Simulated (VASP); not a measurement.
Cr: relaxation of cell and atoms with r2SCAN

Cr:

```
Cr
1.0
     0.00000    1.96323    4.33674
     1.38445    0.00000    4.33674
     1.38445    1.96323    0.00000
Cr
2
Cartesian
  1.3845 1.9632 1.1352
  1.3845 1.9632 7.5383
```

The cell was built by a generator and needn't be a form met in nature.

```yaml
Program: VASP 6.6.1
Task: relaxation of cell and atoms
Functional: r2SCAN
Potentials_or_basis: VASP PAW PBE potentials, release 64 (Cr_pv)
Cutoff: 600 eV
k_mesh: 8 × 8 × 8
Occupations: gaussian, width 0.1 eV
Spin: no spin polarisation
Dipole_correction: no
Further_INCAR_settings: ALGO = Normal; EDIFF = 1e-06; IBRION = 2; EDIFFG = -0.04; NSW = 90; ISIF = 3
```

```yaml
Relaxed_volume: 11.83 Å³/atom
Relaxed_cell: a = 4.756 Å, b = 4.537 Å, c = 2.416 Å, α = 80.01°, β = 69.98°, γ = 30.02°
Space_group_after_relaxing_to_0.05_Å: Fmmm (No. 69)
Energy_gained_by_relaxing: 0.7 meV/atom
Ionic_steps: 6
Pressure_after_relaxing: 0.2 GPa
Largest_force_after_relaxing: 0.004 eV/Å
Band_gap_on_the_k_mesh: none (metal or under the smearing width)
```

Forces on the atoms (eV/Å):
```
Cr   0.000  0.000  0.004
Cr   0.000  0.000 -0.004
```

Stress tensor (GPa, compression positive):
```
0.27 0.00 0.00
0.00 0.22 0.00
0.00 0.00 0.03
```

The path:
```tsv
step	energy change (eV)	largest force (eV/Å)	pressure (GPa)	volume (Å³)
1	0.0000	0.0139	0.91	23.57
2	-0.0003	0.0132	-1.37	23.80
3	-0.0006	0.0129	-0.46	23.71
4	-0.0012	0.0038	-0.20	23.69
5	-0.0013	0.0006	-0.09	23.68
6	-0.0014	0.0038	0.17	23.65
```

Final structure:
```xyz
2
Lattice="0.0000 1.9835 4.3224 1.3793 0.0000 4.3224 1.3793 1.9835 0.0000" Properties=species:S:1:pos:R:3 pbc="T T T"
Cr    1.3793    1.9835    1.1331
Cr    1.3793    1.9835    7.5117
```

Levels at points of the mesh, in eV from the Fermi level:
```csv
k point,band 10,band 11,band 12,band 13,band 14,band 15
"(0.00, 0.00, 0.00)",-1.94,-1.65,-0.13,0.95,0.96,1.33
"(0.50, 0.00, 0.00)",-2.68,-0.62,0.14,0.87,1.95,2.23
"(0.50, 0.50, 0.00)",-2.33,-1.20,-0.62,-0.14,1.10,1.24
"(0.50, 0.00, 0.50)",-0.99,-0.42,0.25,1.38,1.41,2.97
"(0.00, 0.50, 0.50)",-2.63,-1.80,-0.47,1.78,2.28,2.88
```

Run time: 11 min on 1 thread of Intel(R) Xeon(R) Platinum 8488C (Sapphire Rapids), with other jobs on the host, peak memory 0.21 GiB.

Caveat: the PAW data sets were made with another functional, which shifts forces and pressure a little; the run has no spin polarisation. Spin polarisation is off, so any magnetic state and its effect on volume and gap are missing.
